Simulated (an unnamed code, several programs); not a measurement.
GaN in the NiAs-type structure, relaxed with r2SCAN in the unnamed code (plane waves, PAW): it is hexagonal, P6_3/mmc (No. 194); a = 2.967 Å, c = 5.033 Å in the conventional setting, 9.59 Å³ an atom. Around Ga lie 6 N at 2.13 Å and 2 Ga at 2.52 Å; around N lie 6 Ga at 2.13 Å. The cell was then scaled with its shape and fractional coordinates held, which makes it stiffer than a relaxed compression. Note: simulated data, non-magnetic, for a generated structure that need not be the stable one.

```tsv
V (Å³/atom)	E (meV/atom)
9.018	28.00
9.306	6.58
9.594	0.00
10.169	22.56
```

(1) Pass a cubic E = c₀ + c₁u + c₂u² + c₃u³, with u = V − 9.522 Å³, through these points.

(2) Where is the minimum, and what bulk modulus follows?

(3) Predict the energy and the pressure at the withheld volume, 9.882 Å³.

Results:

(1) c₀ = 0.37, c₁ = -10.833, c₂ = 79.594, c₃ = -15.2220 (meV and Å³).

(2) dE/du = 0 at u = +0.069, so V₀ = 9.59 Å³. B = V₀ d²E/dV² = 9.59 × (2c₂ + 6c₃u) = 9.59 × 152.846 = 1466 meV/Å³, and 1 meV/Å³ is 0.16022 GPa: 235 GPa. A third-order Birch-Murnaghan fit to all five points gives 9.59 Å³ and 232 GPa.

(3) With u = +0.360: E ≈ 6.08 meV and P = −dE/dV ≈ -6.50 GPa. The run gives 5.97 meV and, from its stress, -6.44 GPa.

Cost: 5 of the runs behind this (r2SCAN single point; inputs of 4 atoms) took 4 to 4.2 s of wall time each (median 4.2 s), on 2 threads of Arm Neoverse N1. Launch command: `dft run input.yaml --threads 2 --pin off --max-ram 2764MiB --backend cpu --events-out ev --progress --plain --runs-dir out`. The hosts were shared, and the unnamed code was a development build.
